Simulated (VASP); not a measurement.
Wanted: the native input for a VASP 6.6.1 run.

```yaml
Task: relaxation of cell and atoms
Functional: PBE
Potentials_or_basis: VASP PAW PBE potentials, release 64 (Sc_sv)
Cutoff: 520 eV
k_mesh: 16 × 16 × 3
Occupations: methfessel-paxton, width 0.1 eV
Spin: no spin polarisation
Dipole_correction: no
Further_INCAR_settings: ALGO = Normal; EDIFF = 1e-07; IBRION = 2; EDIFFG = -0.01; NSW = 90; ISIF = 3
```

The structure of Sc (an interface model) lies in POSCAR:

```
Sc
1.0
    3.3185146300      0.0000000000      0.0000000000
   -1.6592573100      2.8739180000      0.0000000000
    0.0000000000      0.0000000000     30.9930999300
Sc
12
Direct
    0.0000000000      0.0000000000      0.0000000000
    0.3333330000      0.6666670000      0.0833333300
    0.0000000000      0.0000000000      0.1666666700
    0.3333330000      0.6666670000      0.2500000000
    0.0000000000      0.0000000000      0.3333333300
    0.3333330000      0.6666670000      0.4166666700
    0.6666670000      0.3333330000      0.5000000000
    0.3333330000      0.6666670000      0.5833333300
    0.6666670000      0.3333330000      0.6666666700
    0.3333330000      0.6666670000      0.7500000000
    0.6666670000      0.3333330000      0.8333333300
    0.3333330000      0.6666670000      0.9166666700
```

The cell was built by a generator and needn't be a form met in nature.

These files were run (other wordings do the same):

INCAR

```
  PREC = Accurate
  ENCUT = 520
  EDIFF = 1E-7
  ISMEAR = 1
  SIGMA = 0.1
  LREAL = False
  LASPH = True
  NELM = 120
  ALGO = Normal
  ISIF = 3
  LWAVE = False
  LCHARG = False
  GGA = PE
  IBRION = 2
  NSW = 90
  EDIFFG = -0.01
  LATTICE_CONSTRAINTS = .FALSE. .FALSE. .TRUE.
  KPAR = 4
```

KPOINTS

```
Automatic mesh
0
Gamma
  16 16 3
```

Potentials or basis: VASP PAW PBE potentials, release 64 (Sc_sv).

Launch:

```sh
$ cat potpaw_PBE.64/Sc_sv/POTCAR > POTCAR
$ mpirun -np 4 vasp_std > vasp.out
```

It gave:

| Quantity | Value |
| --- | --- |
| Relaxed volume | 24.70 Å³/atom |
| Relaxed cell | a = 3.319 Å, b = 3.319 Å, c = 31.076 Å, α = 90.00°, β = 90.00°, γ = 120.00° |
| Space group after relaxing (to 0.05 Å) | P6_3/mmc (No. 194) |
| Energy gained by relaxing | 0.4 meV/atom |
| Ionic steps | 10 |
| Pressure after relaxing | -0.2 GPa |
| Band gap on the k mesh | none (metal or under the smearing width) |

Wall time 97 min on 4 MPI ranks on AMD EPYC 7R13 Processor (Zen 3), on a shared host, peak memory 1.1 GiB a rank.
